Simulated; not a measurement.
Input

```yaml
crystal:
  lattice:
    - [7.8837953824, 0.0, 0.0]
    - [-3.9418976912, 6.8275670794, 0.0]
    - [0.0, 0.0, 4.7119169364]
  atoms:
    - { symbol: Rb, position: [1.0, 1.0, 0.0] }
    - { symbol: Rb, position: [0.3333333333, 0.6666666667, 0.5] }
    - { symbol: Rb, position: [0.6666666667, 0.3333333333, 0.5] }
hamiltonian:
  xc: lda
  pseudopotentials:
    kind: paw
    paw:
      Rb: "pseudopotentials/Rb.paw"
basis:
  ecutwfc: 420
  fft_grid_basis: typed
kpoints:
  mp_grid: { grid: [6, 6, 8], shift: [0, 0, 0] }
magnetization:
  spin_polarized: false
scf:
  occupations: { method: fermi_dirac, width: 0.1 }
  lower_state_search: "off"
output:
  stress: true
```

Terminal output

```
Warning: the record states the generating functional pbe (its physics header spells it `PBE`), which answers neither for hamiltonian.xc's functional nor for the lda family's — results may be inconsistent (PPs are generated against a specific XC)
Engine: dft, aarch64-unknown-linux-gnu
Pseudopotentials: kind: paw
Pseudopotential: Rb, paw, valence charge 9, recommended cutoff 420 eV (normal) 
Functional definition: SPW92
  exchange = slater_x
  correlation = pw_c
Crystal: 3 atoms, lattice volume = 253.629 Å³
Basis set: ecut = 420 eV, 4953 PW (Γ)
Bands: 18, of which v1, the nominal top of the filled ones, is band 14 counted from 1 (13 counted from 0)
Symmetry: 24 space group operations
Space group: P6/mmm (ITA 191), of the structure as read, at distance tolerance 6.3e-5 Å
k-points: 35 of 288
Non-local potential: Rb, projectors of the file, l = 0: 3, l = 1: 2, l = 2: 2
PAW form: soft (Blöchl's): semilocal exchange-correlation on the pseudo side does not see the compensation charge
PAW frozen core: Rb, regenerated for the run's functional, and the local potential with it (the file was generated under x = pbe(κ = 0.804, μ = 0.2195149727645171), c = pbe(β = 0.06672455060314922))
PAW one-centre angular grid: Rb, 110 points (default); XC on 64 Gauss nodes
Initial density: superposition of atomic densities (neutral atoms: chi_scale 0, normalization atom), corrected by the library's trained network
Initial wavefunctions: pseudopotential atomic-orbital guess
Functional: x = slater, c = lda
SCF iter   1: F=—  HF=-9512.272471 eV  |F-HF|=—  |Δ(HF+E_count)|=         —  Δρ=2.71e-3  dr2=9.16e-3  ethr=1.77e-3  ⟨swp⟩=7.7  Hψ=3419  notcnv=0
SCF iter   2: F=—  HF=-9512.271696 eV  |F-HF|=—  |Δ(HF+E_count)|=   7.75e-4  Δρ=1.42e-3  dr2=3.41e-3  ethr=3.39e-5  ⟨swp⟩=2.0  Hψ=1139  notcnv=0
SCF iter   3: F=—  HF=-9512.271683 eV  |F-HF|=—  |Δ(HF+E_count)|=   1.31e-5  Δρ=2.34e-4  dr2=5.01e-4  ethr=1.26e-5  ⟨swp⟩=2.3  Hψ=1112  notcnv=0
SCF iter   4: F=—  HF=-9512.271644 eV  |F-HF|=—  |Δ(HF+E_count)|=   3.87e-5  Δρ=1.92e-4  dr2=1.23e-4  ethr=1.85e-6  ⟨swp⟩=2.9  Hψ=1168  notcnv=0
SCF iter   5: F=—  HF=-9512.271612 eV  |F-HF|=—  |Δ(HF+E_count)|=   3.19e-5  Δρ=7.32e-5  dr2=2.76e-5  ethr=4.54e-7  ⟨swp⟩=2.0  Hψ=1100  notcnv=0
SCF iter   6: F=—  HF=-9512.271734 eV  |F-HF|=—  |Δ(HF+E_count)|=   1.22e-4  Δρ=1.65e-5  dr2=8.08e-7  ethr=1.02e-7  ⟨swp⟩=2.0  Hψ=1000  notcnv=0
SCF iter   7: F=-9512.271735 eV  HF=-9512.271735 eV  |F-HF|=8.48e-9  |Δ(HF+E_count)|=   3.76e-7  Δρ=3.67e-6  dr2=9.10e-8  ethr=3.70e-10  ⟨swp⟩=3.6  Hψ=2841  notcnv=0
SCF 1 converged in 7 iterations: F = -9512.271735 eV  dr2 = 9.10e-8
SCF converged after 7 iterations
Free energy (F): -9512.271735 eV
Harris-Foulkes:  -9512.271735 eV  (|F-HF|=8.48e-9)
Internal energy: -9512.183009 eV  (E = F + TS)
E sigma→0 (E₀):  -9512.227372 eV
Entropy (-TS):   -0.088726 eV (-29.575 meV/atom)
Fermi energy:    2.034390 eV
--- Per-component energies (eV) ---
  E_band       = -352.809918
  E_kinetic    = 573.008230
  E_local      = -2096.963695  (includes V_loc(G=0)·N_el)
  E_nonlocal   = 533.937301
  E_hartree    = 579.856676
  E_xc         = -382.290125
  E_vxc        = -402.748090  (∫ρ·V_xc dr)
  E_paw        = -7570.958167  (= ΣΔE_a)
  E_vpaw       = -119.764044  (= ΣTr[D̂ρ^β])
  E_aug_tail   = -0.000005  (compensation charges beyond the density's cutoff)
  E_ewald      = -1149.587002
  E_core_change = 0.813778  (= ΣΔE_core)
  E_smearing   = -0.088726  (= −TS)
  E_closure    = -0.000000  (closes the sum)
  Σ components = -9512.271735   (vs F -9512.271735, Δ=0.00e0)
--- Stress (GPa, compression-positive) ---
       -0.230100       0.000000      -0.000000
        0.000000      -0.230100      -0.000000
       -0.000000      -0.000000      -0.227508
  P = ⅓ Tr σ = -0.2292 GPa (-2.292 kbar)
```

The run behind this (3 atoms in its input) took 3 s of wall time on 2 threads (processor not recorded). The program was a development build.
